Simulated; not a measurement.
Method: DFT PBE, scalar-relativistic, plane waves, PAW. Cutoff 420 eV, Γ-centred meshes of about 0.25 Å⁻¹ or finer for metals and 0.3 Å⁻¹ for insulators (2π included), Gaussian smearing. No spin polarisation.

All energies are static (0 K, no zero-point motion).

Compare these two cells of Hf4Cl3, each relaxed at this level.

A.

Space group P-3m1 (No. 164). a = 3.327 Å, b = 3.327 Å, c = 16.791 Å, α = 90.00°, β = 90.00°, γ = 120.00°
```
atom  site  symmetry       x       y       z
  Hf    2c       3m. 0.0000  0.0000  0.7311
  Hf    2d       3m. 0.6667  0.3333  0.8692
  Cl    2d       3m. 0.3333  0.6667  0.6244
  Cl    1a      -3m. 0.0000  0.0000  0.0000
```

B.

Space group P-3m1 (No. 164). a = 3.356 Å, b = 3.356 Å, c = 35.048 Å, α = 90.00°, β = 90.00°, γ = 120.00°
```json
{"atom": "Hf", "site": "2d", "symmetry": "3m.", "x": "0.6667", "y": "0.3333", "z": "0.1044"}
{"atom": "Hf", "site": "2d", "symmetry": "3m.", "x": "0.3333", "y": "0.6667", "z": "0.0367"}
{"atom": "Hf", "site": "2d", "symmetry": "3m.", "x": "0.3333", "y": "0.6667", "z": "0.6759"}
{"atom": "Hf", "site": "2c", "symmetry": "3m.", "x": "0.0000", "y": "0.0000", "z": "0.6099"}
{"atom": "Cl", "site": "2c", "symmetry": "3m.", "x": "0.0000", "y": "0.0000", "z": "0.1551"}
{"atom": "Cl", "site": "2d", "symmetry": "3m.", "x": "0.6667", "y": "0.3333", "z": "0.7263"}
{"atom": "Cl", "site": "2d", "symmetry": "3m.", "x": "0.6667", "y": "0.3333", "z": "0.5594"}
```

Task: Which would you expect to be lower, and how large is the difference?

Result: B is lower, by 182 meV/atom. A has space group P-3m1 (No. 164), 23.0 Å³/atom and no gap on its mesh; B has space group P-3m1 (No. 164), 24.4 Å³/atom and no gap. Counting Cl atoms around Hf (those within 1.25 times the shortest such distance or 1.15 times the sum of covalent radii; a plus sign parts nearer from farther groups; the shortest distance is added where it is long for a bond; a slash parts the counts of unlike sites), A has Hf 3 and B has Hf 3/3+3 from 4.6 Å. Both come from trial cells of a structure search.

No dispersion correction is applied, so the spacing and binding between layers, chains or molecules are poorly described (P-3m1 at 23.0 Å³/atom, P-3m1 at 24.4 Å³/atom), and this can change margins and order among such cells. These runs have no spin–orbit coupling, which can matter for Hf. In P-3m1 at 23.0 Å³/atom an odd number of electrons in the primitive cell allows no gap without spin; a larger cell or a magnetic state could open one. A magnetic state wasn't ruled out in cells without spin, among them P-3m1 at 23.0 Å³/atom. With atoms moved at random, B came back. A had no clear such test and can be a saddle point.

B's preference by 182 meV/atom is best understood from where the chlorine sits. In A, a chloride layer separates two Hf double layers, and its contacts to Hf are distinctly longer than those of the outer chlorides. B instead has chloride only on slab surfaces: double-layer slabs like those of the known monochloride alternate with a thicker slab of four Hf layers, whose inner metal atoms have only Hf as near neighbours. Hf is strongly reduced here, and its remaining valence electrons, largely 5d, gain most from extended metal–metal bonding, which the buried chloride in A interrupts. This probably outweighs the extra Hf–Cl contacts that A gains.

B's larger volume fits its greater number of chloride-faced gaps per formula unit. For the same reason, interlayer dispersion would probably widen its lead rather than reverse it. B's architecture resembles an intergrowth of monochloride and chloride-capped metal, so the comparison leaves open whether it would hold together against separation into HfCl and elemental Hf.

Wall time of the runs, where recorded: PBE cell relaxation (2 runs, 7 to 14 atoms), 5.1 to 11 min each on one thread; PBE phonon run, 47 min on 3 threads. They ran on Intel Xeon at 2.7 GHz. Launch command of the longest: `dft run input.yaml --threads 3 --pin off --max-ram 7680MiB --backend cpu --events-out ev --progress --plain --runs-dir out`. Each time covers all that its run computed. The hosts were shared, and the program was a development build.
